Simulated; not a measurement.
input.yaml

```yaml
crystal:
  lattice:
    - [-2.1999784191, 2.1999784191, 1.2011882168]
    - [2.1999784191, -2.1999784191, 1.2011882168]
    - [2.1999784191, 2.1999784191, -1.2011882168]
  atoms:
    - { symbol: Co, position: [0.0, 0.0, 0.0], spin: 1.7 }
    - { symbol: Co, position: [0.75, 0.25, 0.5], spin: -1.7 }
hamiltonian:
  xc: r2scan
  pseudopotentials:
    kind: paw
    paw:
      Co: "pseudopotentials/Co.paw"
basis:
  ecutwfc: 500
  fft_grid_basis: typed
kpoints:
  mp_grid: { grid: [15, 15, 10], shift: [0, 0, 0] }
magnetization:
  spin_polarized: true
scf:
  occupations: { method: fermi_dirac, width: 0.05 }
relax:
  max_steps: 60
  f_tol: 0.01
  cell: {}
output:
  write_density: true
  write_potential: true
  elf: true
  volumetric_format: npy
```

and its output:

```
Warning: crystal.symmetry: narrowed to the stabiliser of the k-point mesh — unitary ops 8 → 2; excluded 6 operations that carry a point of the 15×15×10 mesh (shift [0, 0, 0]) off the mesh (the run samples exactly the mesh kpoints.mp_grid names, as under crystal.symmetry.detect: false, and its converged state has the mesh's symmetry, not the crystal's; ε∞, the Born charges and the force constants of a linear response (`dielectric:` by the response, `phonons.method: dfpt`) are averaged over those of the crystal's operations that the state keeps within a tolerance, where `mesh_tensors`, `unaveraged_element` or `gamma_mean_max_change_ev_ang2` stands beside them; a row that `dielectric.field_direction` solves alone is averaged likewise, with nothing beside; a Γ-centred mesh of equal divisions is mapped onto itself by every operation and keeps the whole group, as does a half-shifted one under kpoints.further_shifts: images)
Engine: dft, x86_64-unknown-linux-gnu
Pseudopotentials: kind: paw
Pseudopotential: Co, paw, valence charge 17, recommended cutoff 500 eV (meta_gga) 
Functional definition: r2SCAN
  parameter k0 = 0.174
  parameter k1 = 0.065
  parameter a1 = 4.9479
  exchange = r2scan_x(k0 = k0, k1 = k1, a1 = a1)
  correlation = r2scan_c
Crystal: 2 atoms, lattice volume = 23.255 Å³
Basis set: ecut = 500 eV, 601 PW (Γ), exchange–correlation on 100×100×100 points (64 copies of the dense FFT grid, shifted against one another)
Bands: 23, of which v1, the nominal top of the filled ones, is band 17 counted from 1 (16 counted from 0)
Symmetry: 2 space group operations
k-points: 608 of 2250 (time reversal used)
Non-local potential: Co, projectors of the file, l = 0: 3, l = 1: 2, l = 2: 3, l = 3: 1
PAW form: soft (Blöchl's): semilocal exchange-correlation on the pseudo side does not see the compensation charge
PAW frozen core: Co, regenerated for the run's functional (the file was generated under x = pbe(κ = 0.804, μ = 0.2195149727645171), c = pbe(β = 0.06672455060314922))
PAW one-centre angular grid: Co, 590 points (default); XC on 160 Gauss nodes
Initial density: superposition of atomic densities (chi_scale 0.1, normalization cell)
Starting moments: Σ|m| = 3.4 μB on 2 of 2 sites
Initial wavefunctions: pseudopotential atomic-orbital guess
Functional: x = r2scan, c = r2scan; τ floored in thin density (d = 2e-4 eV/Å³)
iter 1 solved again at ethr=2.92e-3 eV; its pass at ethr=3.10e-3 eV (dr2=9.93e-1 eV) is discarded
SCF iter   1: F=—  HF=-10259.732791 eV  |F-HF|=—  |Δ(HF+E_count)|=         —  Δρ=5.41e-2 (↑5.41e-2 ↓5.41e-2)  dr2=1.24e0  dr2_τ=1.39e-2  dr2_m=1.30e-1  M=0.000 μB ∫|m|=3.384 μB  β_m=0.30  ethr=2.92e-3  ⟨swp⟩=2.7  Hψ=163779  notcnv=0
Mixer restart at iter 1: flushing history
SCF iter   2: F=—  HF=-10259.471815 eV  |F-HF|=—  |Δ(HF+E_count)|=   2.61e-1  Δρ=2.33e-2 (↑2.33e-2 ↓2.33e-2)  dr2=2.72e-2  dr2_τ=1.72e-2  dr2_m=9.61e-2  M=-0.000 μB ∫|m|=3.398 μB  β_m=0.30  ethr=2.92e-3  ⟨swp⟩=3.2  Hψ=52833  notcnv=0  defer=100  κ⁻¹=1.0e0(r=1)
SCF iter   3: F=—  HF=-10260.776234 eV  |F-HF|=—  |Δ(HF+E_count)|=         —  Δρ=8.27e-2 (↑8.27e-2 ↓8.27e-2)  dr2=2.93e-1  dr2_τ=2.04e-2  dr2_m=1.27e0  M=0.000 μB ∫|m|=4.231 μB  β_m=1.00  ethr=8.01e-5  ⟨swp⟩=2.2  Hψ=54741  notcnv=0  defer=170
Mixer restart at iter 3: flushing history
...
SCF iter   1: F=—  HF=-10261.204262 eV  |F-HF|=—  |Δ(HF+E_count)|=         —  Δρ=6.30e-3 (↑6.30e-3 ↓6.30e-3)  dr2=4.81e-3  dr2_τ=7.09e-2  dr2_m=4.06e-3  M=-0.000 μB ∫|m|=4.054 μB  β_m=0.30  ethr=1.40e-5  ⟨swp⟩=2.0  Hψ=203482  notcnv=0
SCF iter   2: F=—  HF=-10261.371552 eV  |F-HF|=—  |Δ(HF+E_count)|=   1.67e-1  Δρ=4.06e-3 (↑4.06e-3 ↓4.06e-3)  dr2=1.09e-3  dr2_τ=3.92e-4  dr2_m=2.12e-3  M=0.000 μB ∫|m|=4.057 μB  β_m=0.30  ethr=1.40e-5  ⟨swp⟩=3.0  Hψ=83800  notcnv=0  κ⁻¹=1.0e0(r=1)
SCF iter   3: F=—  HF=-10261.376018 eV  |F-HF|=—  |Δ(HF+E_count)|=   4.47e-3  Δρ=2.72e-3 (↑2.72e-3 ↓2.72e-3)  dr2=4.27e-4  dr2_τ=1.93e-4  dr2_m=1.06e-3  M=0.000 μB ∫|m|=4.057 μB  β_m=0.30  ethr=3.20e-6  ⟨swp⟩=2.2  Hψ=41415  notcnv=0  κ⁻¹=6.4e-3(r=2)
SCF iter   4: F=—  HF=-10261.380020 eV  |F-HF|=—  |Δ(HF+E_count)|=   4.00e-3  Δρ=9.20e-4 (↑9.20e-4 ↓9.20e-4)  dr2=7.56e-5  dr2_τ=8.22e-6  dr2_m=1.26e-4  M=0.000 μB ∫|m|=4.057 μB  β_m=0.30  ethr=1.26e-6  ⟨swp⟩=2.0  Hψ=54776  notcnv=0  κ⁻¹=6.1e-4(r=3)
SCF iter   5: F=—  HF=-10261.380326 eV  |F-HF|=—  |Δ(HF+E_count)|=   3.06e-4  Δρ=6.38e-4 (↑6.38e-4 ↓6.38e-4)  dr2=4.09e-5  dr2_τ=2.10e-6  dr2_m=5.23e-5  M=0.000 μB ∫|m|=4.057 μB  β_m=0.30  ethr=2.22e-7  ⟨swp⟩=2.0  Hψ=47544  notcnv=0  κ⁻¹=1.6e-4(r=4)
Step cancelled. What follows is not a result of the run: it is the report of the last solve that finished, which converged after 11 SCF iterations.
Magnetization: -0.0000 μB (17.0000 up, 17.0000 down)
Absolute magnetization: 4.0653 μB (∫|ρ↑−ρ↓|, with the PAW one-centre terms)
Spin contamination: 1.9240 ħ² per cell (⟨S²⟩ above its minimum at these occupations)
Per-site moments (μB) at R_I (Å): [(1.9338397235723304, 0.9551721583359767), (-1.9338397621176266, 0.9551721583359767)]
Free energy (F): -10261.338856 eV
Harris-Foulkes:  -10261.338856 eV  (|F-HF|=1.84e-9)
Internal energy: -10261.318542 eV  (E = F + TS)
E sigma→0 (E₀):  -10261.328699 eV
Entropy (-TS):   -0.020313 eV (-10.157 meV/atom)
Fermi energy:    16.126338 eV
--- Per-component energies (eV) ---
  E_band       = -635.061957
  E_kinetic    = 903.460816
  E_local      = -6208.895491  (includes V_loc(G=0)·N_el)
  E_nonlocal   = 919.243591
  E_hartree    = 2599.121054
  E_xc         = -312.585180
  E_vxc        = -455.892416  (∫ρ·V_xc dr)
  E_paw        = -3051.464627  (= ΣΔE_a)
  E_vpaw       = -1020.467737  (= ΣTr[D̂ρ^β])
  E_aug_tail   = 0.000064  (compensation charges beyond the density's cutoff)
  E_vtau       = 29.246805  (kinetic-family band-sum trace: ∫τ·v_τ [+ j·A + Jᵃ·Aᵃ] dr)
  E_ewald      = -5109.608358
  E_core_change = -0.590412  (= ΣΔE_core)
  E_smearing   = -0.020313  (= −TS)
  E_closure    = 0.000000  (closes the sum)
  Σ components = -10261.338856   (vs F -10261.338856, Δ=0.00e0)
--- Forces (eV/Å), atoms counted from 1 ---
  atom   1  Co     0.00169562    -0.00169562    -0.00000000
  atom   2  Co    -0.00169562     0.00169562     0.00000000
  max |Σ_I F_I| component: 7.28e-9 eV/Å
--- Stress (GPa, compression-positive) ---
       -0.292748      -0.708004      -0.045103
       -0.708004      -0.292748      -0.045103
       -0.044905      -0.044905      -0.025742
  P = ⅓ Tr σ = -0.2037 GPa (-2.037 kbar)
--- Band table (eV; the first three rows and the last of 1216) ---
  k-point 0 ↑: bands = ["-84.4724", "-81.3924", "-46.3730", "-46.3713", "-45.9366", "-43.2644", "-43.2617", "-43.0705", "6.9303", "10.7871", "11.6242", "11.9041", "13.1502", "13.6359", "13.6367", "15.9210", "16.3215", "16.8808", "16.8934", "20.5908", "21.0053", "27.3024", "28.3007"]
  k-point 1 ↑: bands = ["-84.4723", "-81.3924", "-46.3731", "-46.3709", "-45.9367", "-43.2646", "-43.2627", "-43.0705", "7.0880", "10.8377", "11.6125", "11.9441", "13.0822", "13.6415", "13.6956", "15.6709", "16.2391", "16.9025", "16.9088", "20.1589", "20.9760", "27.4948", "29.2887"]
  k-point 2 ↑: bands = ["-84.4722", "-81.3925", "-46.3735", "-46.3699", "-45.9369", "-43.2657", "-43.2656", "-43.0705", "7.5521", "10.9625", "11.5836", "12.0645", "12.9496", "13.6475", "13.8026", "15.1240", "15.9187", "16.9252", "16.9609", "18.5990", "21.9598", "27.7042", "31.7437"]
  k-point 607 ↓: bands = ["-84.4715", "-81.3922", "-46.3802", "-46.3774", "-45.9372", "-43.2670", "-43.2651", "-43.0712", "10.9131", "11.0114", "12.3172", "12.5166", "13.0977", "13.7026", "13.7098", "14.0338", "14.0622", "16.8320", "16.9936", "16.9967", "19.7218", "19.8527", "38.1359"]
End of that report.
Error: SIGTERM received: cancelled by the caller after 5 completed SCF iterations
```

The calculation hadn't finished when its time ran out.

Run time: the r2SCAN relaxation behind this (2 atoms in its input) was stopped at its time limit after 30 min of wall time on one thread of Intel Xeon Platinum 8259CL (Skylake/Cascade Lake). Command: `dft run input.yaml --threads 1 --pin off --max-ram 3584MiB --backend cpu --events-out ev --progress --plain --runs-dir out`. The host was shared with other jobs. The program was a development build.
